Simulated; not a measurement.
Input

```yaml
crystal:
  lattice:
    - [0.0, 2.3371426372, 2.3371426372]
    - [2.3371426372, 0.0, 2.3371426372]
    - [2.3371426372, 2.3371426372, 0.0]
  atoms:
    - { symbol: Sc, position: [0.0, 0.0, 0.0], spin: 0.624 }
hamiltonian:
  xc: r2scan
  pseudopotentials:
    kind: paw
    paw:
      Sc: "pseudopotentials/Sc.paw"
basis:
  ecutwfc: 500
  fft_grid_basis: typed
kpoints:
  mp_grid: { grid: [19, 19, 19], shift: [0, 0, 0] }
magnetization:
  spin_polarized: true
scf:
  occupations: { method: fermi_dirac, width: 0.05 }
```

and its output:

```
Engine: dft, aarch64-unknown-linux-gnu
Pseudopotentials: kind: paw
Pseudopotential: Sc, paw, valence charge 11, recommended cutoff 500 eV (meta_gga) 
Functional definition: r2SCAN
  parameter k0 = 0.174
  parameter k1 = 0.065
  parameter a1 = 4.9479
  exchange = r2scan_x(k0 = k0, k1 = k1, a1 = a1)
  correlation = r2scan_c
Crystal: 1 atoms, lattice volume = 25.532 Å³
Basis set: ecut = 500 eV, 645 PW (Γ), exchange–correlation on 100×100×100 points (64 copies of the dense FFT grid, shifted against one another)
Bands: 10, of which v1, the nominal top of the filled ones, is band 6 counted from 1 (5 counted from 0)
Symmetry: 48 space group operations
Space group: Fm-3m (ITA 225), of the structure as read, at distance tolerance 2.9e-5 Å
Magnetic group: BNS 225.116 (UNI 1618), of the structure as read, at distance tolerance 2.9e-5 Å
k-points: 220 of 6859
Non-local potential: Sc, projectors of the file, l = 0: 3, l = 1: 2, l = 2: 3, l = 3: 1
PAW form: soft (Blöchl's): semilocal exchange-correlation on the pseudo side does not see the compensation charge
PAW frozen core: Sc, regenerated for the run's functional (the file was generated under x = pbe(κ = 0.804, μ = 0.2195149727645171), c = pbe(β = 0.06672455060314922))
PAW one-centre angular grid: Sc, 590 points (default); XC on 160 Gauss nodes
Initial density: superposition of atomic densities (chi_scale 0.1, normalization cell)
Starting moments: Σ|m| = 0.624 μB on 1 of 1 site
Initial wavefunctions: pseudopotential atomic-orbital guess
Functional: x = r2scan, c = r2scan; τ floored in thin density (d = 2e-4 eV/Å³)
iter 1 solved again at ethr=2.58e-3 eV; its pass at ethr=3.10e-3 eV (dr2=2.83e-1 eV) is discarded
SCF iter   1: F=—  HF=-2140.533357 eV  |F-HF|=—  |Δ(HF+E_count)|=         —  Δρ=2.62e-2 (↑2.62e-2 ↓6.76e-3)  dr2=2.99e-1  dr2_τ=2.12e-3  dr2_m=3.54e-2  M=0.493 μB ∫|m|=0.493 μB  β_m=1.00  ethr=2.58e-3  ⟨swp⟩=1.9  Hψ=31629  notcnv=0
Mixer restart at iter 1: flushing history
SCF iter   2: F=—  HF=-2140.583641 eV  |F-HF|=—  |Δ(HF+E_count)|=         —  Δρ=1.30e-2 (↑1.30e-2 ↓7.99e-3)  dr2=1.56e-1  dr2_τ=3.03e-4  dr2_m=2.69e-3  M=0.415 μB ∫|m|=0.416 μB  β_m=1.00  ethr=2.58e-3  ⟨swp⟩=2.1  Hψ=6964  notcnv=0
Mixer restart at iter 2: flushing history
SCF iter   3: F=—  HF=-2140.524596 eV  |F-HF|=—  |Δ(HF+E_count)|=   5.90e-2  Δρ=5.31e-3 (↑4.86e-3 ↓5.31e-3)  dr2=3.49e-2  dr2_τ=2.62e-4  dr2_m=3.32e-4  M=0.448 μB ∫|m|=0.452 μB  β_m=0.98  ethr=1.41e-3  ⟨swp⟩=2.4  Hψ=7295  notcnv=0  κ⁻¹=1.0e0(r=1)
SCF iter   4: F=—  HF=-2140.518117 eV  |F-HF|=—  |Δ(HF+E_count)|=   6.48e-3  Δρ=3.81e-3 (↑3.81e-3 ↓2.88e-3)  dr2=2.85e-3  dr2_τ=1.68e-4  dr2_m=1.50e-3  M=0.562 μB ∫|m|=0.566 μB  β_m=1.00  ethr=3.17e-4  ⟨swp⟩=3.0  Hψ=8846  notcnv=0  κ⁻¹=1.2e-2(r=2)
SCF iter   5: F=—  HF=-2140.537184 eV  |F-HF|=—  |Δ(HF+E_count)|=   1.91e-2  Δρ=2.33e-3 (↑2.33e-3 ↓2.07e-3)  dr2=1.41e-4  dr2_τ=4.92e-5  dr2_m=1.06e-3  M=0.777 μB ∫|m|=0.779 μB  β_m=1.00  ethr=2.60e-5  ⟨swp⟩=2.0  Hψ=8764  notcnv=0  κ⁻¹=2.9e-3(r=3)
SCF iter   6: F=—  HF=-2140.542529 eV  |F-HF|=—  |Δ(HF+E_count)|=   5.34e-3  Δρ=1.61e-3 (↑1.61e-3 ↓1.49e-3)  dr2=2.82e-5  dr2_τ=2.12e-5  dr2_m=5.39e-4  M=0.853 μB ∫|m|=0.856 μB  β_m=1.00  ethr=1.28e-6  ⟨swp⟩=2.3  Hψ=8939  notcnv=0  κ⁻¹=6.5e-4(r=4)
SCF iter   7: F=—  HF=-2140.544448 eV  |F-HF|=—  |Δ(HF+E_count)|=   1.92e-3  Δρ=2.59e-4 (↑2.59e-4 ↓2.12e-4)  dr2=6.23e-6  dr2_τ=5.02e-7  dr2_m=8.45e-6  M=0.921 μB ∫|m|=0.928 μB  β_m=1.00  ethr=2.56e-7  ⟨swp⟩=4.0  Hψ=10813  notcnv=0  κ⁻¹=1.2e-5(r=5)
SCF iter   8: F=—  HF=-2140.544271 eV  |F-HF|=—  |Δ(HF+E_count)|=   1.76e-4  Δρ=1.07e-4 (↑1.07e-4 ↓6.78e-5)  dr2=6.80e-6  dr2_τ=9.91e-8  dr2_m=4.36e-7  M=0.921 μB ∫|m|=0.931 μB  β_m=1.00  ethr=5.67e-8  ⟨swp⟩=2.9  Hψ=7548  notcnv=0  κ⁻¹=3.9e-6(r=6)
SCF iter   9: F=—  HF=-2140.544248 eV  |F-HF|=—  |Δ(HF+E_count)|=   2.34e-5  Δρ=4.40e-5 (↑4.40e-5 ↓3.75e-5)  dr2=5.78e-7  dr2_τ=2.66e-8  dr2_m=4.67e-8  M=0.919 μB ∫|m|=0.928 μB  β_m=1.00  ethr=5.67e-8  ⟨swp⟩=2.0  Hψ=6893  notcnv=0  κ⁻¹=2.5e-6(r=7)
SCF iter  10: F=—  HF=-2140.544233 eV  |F-HF|=—  |Δ(HF+E_count)|=   1.54e-5  Δρ=2.37e-5 (↑2.37e-5 ↓2.23e-5)  dr2=1.13e-7  dr2_τ=4.61e-9  dr2_m=8.09e-8  M=0.919 μB ∫|m|=0.928 μB  β_m=1.00  ethr=5.25e-9  ⟨swp⟩=2.0  Hψ=6947  notcnv=0  κ⁻¹=9.1e-7(r=8)
SCF iter  11: F=—  HF=-2140.544234 eV  |F-HF|=—  |Δ(HF+E_count)|=   1.80e-6  Δρ=1.03e-5 (↑1.03e-5 ↓6.84e-6)  dr2=4.61e-8  dr2_τ=3.77e-10  dr2_m=8.97e-9  M=0.918 μB ∫|m|=0.927 μB  β_m=1.00  ethr=1.03e-9  ⟨swp⟩=2.4  Hψ=7149  notcnv=0  κ⁻¹=2.5e-7(r=8)
SCF iter  12: F=—  HF=-2140.544234 eV  |F-HF|=—  |Δ(HF+E_count)|=   8.26e-8  Δρ=5.88e-6 (↑4.75e-6 ↓5.88e-6)  dr2=1.97e-9  dr2_τ=2.51e-10  dr2_m=6.17e-9  M=0.918 μB ∫|m|=0.927 μB  β_m=1.00  ethr=4.19e-10  ⟨swp⟩=2.4  Hψ=7143  notcnv=0  κ⁻¹=3.5e-7(r=8)
SCF iter  13: F=—  HF=-2140.544234 eV  |F-HF|=—  |Δ(HF+E_count)|=   3.13e-8  Δρ=1.85e-6 (↑1.82e-6 ↓1.85e-6)  dr2=6.95e-10  dr2_τ=3.72e-11  dr2_m=6.51e-10  M=0.918 μB ∫|m|=0.927 μB  β_m=1.00  ethr=1.79e-11  ⟨swp⟩=2.9  Hψ=7442  notcnv=0  κ⁻¹=3.1e-7(r=8)
SCF iter  14: F=-2140.544234 eV  HF=-2140.544234 eV  |F-HF|=1.13e-9  |Δ(HF+E_count)|=   1.50e-8  Δρ=1.23e-6 (↑1.23e-6 ↓1.19e-6)  dr2=3.02e-11  dr2_τ=1.67e-11  dr2_m=3.38e-10  M=0.918 μB ∫|m|=0.927 μB  ethr=6.32e-12  ⟨swp⟩=1.0  Hψ=13125  notcnv=0
SCF 1 converged in 14 iterations: F = -2140.544234 eV  dr2 = 3.02e-11
this state was not tested for a lower state beside it, because the mixer in use, unlike msr1, does not test its closes by its own steps (another_mixer; see scf.mixing.algorithm and scf.lower_state_search)
SCF converged after 14 iterations
Magnetization: 0.9180 μB (5.9590 up, 5.0410 down)
Absolute magnetization: 0.9264 μB (∫|ρ↑−ρ↓|, with the PAW one-centre terms)
Spin contamination: 0.0311 ħ² per cell (⟨S²⟩ above its minimum at these occupations)
Per-site moments (μB) at R_I (Å): [(0.6331786120785294, 1.363402761075573)]
Free energy (F): -2140.544234 eV
Harris-Foulkes:  -2140.544234 eV  (|F-HF|=1.13e-9)
Internal energy: -2140.536256 eV  (E = F + TS)
E sigma→0 (E₀):  -2140.540245 eV
Entropy (-TS):   -0.007978 eV (-7.978 meV/atom)
Fermi energy:    9.027364 eV
--- Per-component energies (eV) ---
  E_band       = -184.717148
  E_kinetic    = 259.920915
  E_local      = -854.104482  (includes V_loc(G=0)·N_el)
  E_nonlocal   = 81.845327
  E_hartree    = 290.437867
  E_xc         = -99.936077
  E_vxc        = -141.254715  (∫ρ·V_xc dr)
  E_paw        = -963.949182  (= ΣΔE_a)
  E_vpaw       = -121.348700  (= ΣTr[D̂ρ^β])
  E_aug_tail   = 0.000005  (compensation charges beyond the density's cutoff)
  E_vtau       = 9.348815  (kinetic-family band-sum trace: ∫τ·v_τ [+ j·A + Jᵃ·Aᵃ] dr)
  E_ewald      = -854.512137
  E_core_change = -0.238492  (= ΣΔE_core)
  E_smearing   = -0.007978  (= −TS)
  E_closure    = 0.000000  (closes the sum)
  Σ components = -2140.544234   (vs F -2140.544234, Δ=0.00e0)
```

Cost: a run of the calculation behind this took 10 s (wall time) on 2 threads of Arm Neoverse V1, with a peak memory of 0.44 GiB. The command was `dft run input.yaml --threads 2 --pin off --max-ram 6144MiB --backend cpu --events-out ev --progress --plain --runs-dir out`. The host was shared with other jobs. The program was a development build.
